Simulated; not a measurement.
**Is this Al3In2As5 stable against decomposition?**

Level of theory: DFT PBE, scalar-relativistic, plane waves, PAW. Settings: cutoff 420 eV, Γ-centred meshes spaced at most about 0.3 Å⁻¹, and about 0.25 Å⁻¹ or finer for metals (2π included), Gaussian smearing. No spin polarisation.

The zero of energy is the elements' standard structures at the same level; no fitted shifts are applied.

These are static total energies at zero pressure. The k mesh leaves some 4 meV/atom of noise in the energy of each metallic cell. The reference form of As is held partly by dispersion forces, which this level lacks.

The competitors are the elements and 3 reference phases of this chemical system (from databases or known types: AlAs, In3As, InAs), relaxed at the same level; other known phases may be missing.

The candidate was reached from: Al and In ordered on zinc blende sites.

```
Al In As
1.0
    -2.08534    2.08534   14.79195
     2.08534   -2.08534   14.79195
     2.08534    2.08534  -14.79195
Al In As
3 2 5
Direct
  0.04711 0.54711 0.50000
  0.45289 0.95289 0.50000
  0.25000 0.75000 0.50000
  0.85148 0.35148 0.50000
  0.64852 0.14852 0.50000
  0.59341 0.59341 0.00000
  0.00000 0.00000 0.00000
  0.40659 0.40659 0.00000
  0.79635 0.79635 0.00000
  0.20365 0.20365 0.00000
```

The lowest competing mixture at this composition:

```
phase      space group  source  share of atoms  ΔE_f (eV/atom)
 AlAs  F-43m (No. 216)     COD          0.6000          -0.487
 InAs  F-43m (No. 216)     COD          0.4000          -0.244
```

**Question.** What are the hull's energy here, the candidate's formation energy and its margin?

**Answer.** The hull lies at -0.390 eV/atom, the weighted sum of the last column. The candidate has -0.374 eV/atom, which is 16 meV/atom above it. The candidate matches no cell in the subsets of the Crystallography Open Database and the Materials Project at hand. That margin is within the range where metastable phases are often made. Whether it is a true minimum wasn't tested by phonons.
